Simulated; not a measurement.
Sb2Ru, a strained cell with displaced atoms

```xyz
12
Lattice="5.8772 0.1128 0.0124 0.1331 6.5218 3.0790 0.0133 -0.0280 6.2168" Properties=species:S:1:pos:R:3 pbc="T T T"
Ru    0.1947    6.4876    9.2076
Ru    5.8588    0.1183    3.1104
Ru    3.0100    3.2764    1.5448
Ru    2.9100    3.1942    4.5898
Sb    1.0456    2.3253    3.1084
Sb    1.0572    2.3158    6.2004
Sb    4.9110    4.3335    2.9997
Sb    4.8521    4.1600    6.1223
Sb    4.0463    0.9088    1.5626
Sb    4.0229    1.0408    4.6775
Sb    1.8436    5.5947    4.4575
Sb    1.9468    5.6347    7.7868
```

Level: r2SCAN, no spin polarisation; 500 eV; 3×3×3 (shifted by 0.5, 0, 0.5 steps) mesh; fermi-dirac occupations (width 0.1 eV); the program, fixed geometry.

(1) Is it stable against the elements?

(2) Where is the largest force?

(3) Is there a gap?

(4) Describe some of the short contacts.

(5) Is the cell too large or too small?

Origin: a strained cell with displaced atoms, so it need not be a known compound. Caveats: the k mesh is coarse if the cell is a metal; atoms or cell far from equilibrium; the gap is not wide against the smearing.

Results:

(1) -0.12 eV an atom against the elements' usual phases (free molecules for gases, crystals otherwise, with no correction for O₂ or N₂), so it is bound against them; other compounds may still compete. Relaxing would lower it.

(2) The largest is on Sb11: 3.96 eV/Å, components (2.62, -0.84, 2.85). It makes 168° with the line to a nearest neighbour, Ru1 at 2.40 Å, pointing away from it.

(3) Counting bands on this mesh leaves a gap of 0.20 eV, but it is narrow, so a finer mesh and a narrower smearing would have to settle it.

(4) Ru–Sb at 2.40 Å: least valence density 0.66 e/Å³ and ELF 0.40 there. Sb–Sb at 2.71 Å: least valence density 0.50 e/Å³ and ELF 0.75 there. Ru–Ru at 3.05 Å: least valence density 0.24 e/Å³ and ELF 0.37 there. Both are smooth PAW fields, read partly inside the augmentation spheres.

(5) The pressure is 14.3 GPa (compression positive), so with the atoms held at these fractions the cell would first expand; the forces are large, so a full relaxation may end otherwise. The principal stresses 6.2, 14.2, 22.7 GPa differ, so its shape would change too.

The run behind this (12 atoms in its input) took 3.9 min of wall time on 2 threads (processor not recorded). The program was a development build.
